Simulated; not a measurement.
Theory: DFT PBE, scalar-relativistic, plane waves, PAW. Settings: cutoff 420 eV, Γ-centred meshes spaced at most about 0.3 Å⁻¹, and about 0.25 Å⁻¹ or finer for metals (2π included), Gaussian smearing. No spin polarisation.

Each guess is relaxed in cell and atoms at zero pressure, on a coarse mesh first where it starts far from rest and then on a converged one. The steps can't lower the symmetry of the start, but it can rise. Energies are static (0 K, no zero-point motion).

Two unrelaxed guesses for Zn4S3O:

A.

```
CELL_PARAMETERS angstrom
3.65868 0.00000 0.00000
0.00000 3.65868 0.00000
0.00000 0.00000 10.34831
ATOMIC_POSITIONS crystal
Zn 0.50000 0.00000 0.62500
Zn 0.00000 0.50000 0.87500
Zn 0.50000 0.00000 0.12500
Zn 0.00000 0.50000 0.37500
S 0.00000 0.00000 0.75000
S 0.50000 0.50000 0.00000
S 0.00000 0.00000 0.25000
O 0.50000 0.50000 0.50000
```

B.

```
CELL_PARAMETERS angstrom
3.65868 0.00000 0.00000
0.00000 3.65868 0.00000
0.00000 0.00000 10.34831
ATOMIC_POSITIONS crystal
Zn 0.00000 0.00000 0.75000
Zn 0.50000 0.50000 0.00000
Zn 0.00000 0.00000 0.25000
Zn 0.50000 0.50000 0.50000
S 0.50000 0.50000 0.25000
S 0.00000 0.00000 0.50000
S 0.50000 0.50000 0.75000
O 0.00000 0.00000 0.00000
```

Question: Which guess leads to the lower structure, and by how much?

Answer: A ends lower, by 291 meV/atom. A: P-4m2 at 17.3 Å³/atom → P-4m2 at 17.9 Å³/atom; B: P4/mmm at 17.3 Å³/atom → P4/mmm at 15.4 Å³/atom. Counting O or S atoms around Zn (for each partner element, those within 1.25 times its shortest distance or 1.15 times the sum of covalent radii, where it is the nearest in units of that sum or under 1.3; a plus sign parts groups by distance over the sum of covalent radii; a slash parts the counts of unlike sites), the end of A has Zn 4 and the end of B has Zn 2/5+1/6. End of A. Conventional cell: a = 3.732 Å, c = 10.270 Å. Zn on its first site is surrounded by 2 O at 2.09 Å and 2 S at 2.33 Å; S on a site of symmetry 2mm has 4 Zn at 2.33 Å; O has 4 Zn at 2.09 Å; 2 more sites not described. End of B. Conventional cell: a = 3.524 Å, c = 9.895 Å. Around Zn on a site of symmetry 4mm lie 1 O at 2.05 Å, 4 S at 2.51 Å and 1 S at 2.90 Å; S on a site of symmetry 4mm has 1 Zn at 2.31 Å and 5 Zn at 2.51–2.64 Å; O is surrounded by 2 Zn at 2.05 Å and 4 Zn at 2.49 Å; 3 more sites not described.

Cells without such a test can be saddle points. Shaken at random and relaxed again, the end of A came back. Neither end is the lowest form computed: that has S and O ordered on zinc blende sites, space group I-42m (No. 121) and lies 13 meV/atom below the better end. Some candidate types were left out of the draw beforehand, so a known form may be missing.
